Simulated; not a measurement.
InAsS: reading a single point

```
In As S
1.0
     5.09889    0.00000    0.00000
     0.00000    6.12829    0.00000
    -0.01303    0.00000    3.73143
In As S
2 2 2
Direct
  0.24824 0.00000 0.24480
  0.75176 0.50000 0.75520
  0.04766 0.37149 0.25547
  0.95234 0.87149 0.74453
  0.44104 0.62236 0.24239
  0.55896 0.12236 0.75761
```

The numbers come from plane-wave PAW DFT: r2SCAN, no spin polarisation, 500 eV, 6×5×9 Γ-centred k points, fermi-dirac occupations (width 0.1 eV). Nothing was relaxed.

**Forces.** The largest is on As3 (and as large on other atoms): 2.40 eV/Å, components (2.02, 1.28, 0.02). It makes 98° with the line to a nearest neighbour, In1 at 2.50 Å.
**Electronic structure.** It is a metal, with about 0.52 states/eV a cell as the mean within 0.25 eV of the Fermi level, mostly As p (61 %) and S p (18 %).
**Stress.** The pressure is 19.7 GPa (compression positive), so with the atoms held at these fractions the cell would first expand; the forces are large, so a full relaxation may end otherwise. The principal stresses 14.0, 20.7, 24.4 GPa differ, so its shape would change too.
**Contacts.** In–As at 2.50 Å: least valence density 0.49 e/Å³ and ELF 0.39 there. In–S at 2.51 Å: least valence density 0.43 e/Å³ and ELF 0.28 there. As–S at 2.53 Å: least valence density 0.44 e/Å³ and ELF 0.61 there. These are pseudo-fields; inside the PAW spheres they differ from the all-electron ones.

Origin: a known structure type with other elements, at an estimated volume, so it need not be a known compound. Caveats: atoms or cell far from equilibrium.

Cost: the run behind this (6 atoms in its input) took 3.5 min on one thread of Intel Xeon Platinum 8259CL (Skylake/Cascade Lake). Launch command: `dft run input.yaml --threads 1 --pin off --max-ram 2560MiB --backend cpu --events-out ev --progress --plain --runs-dir out`. The host was shared, and the program was a development build.
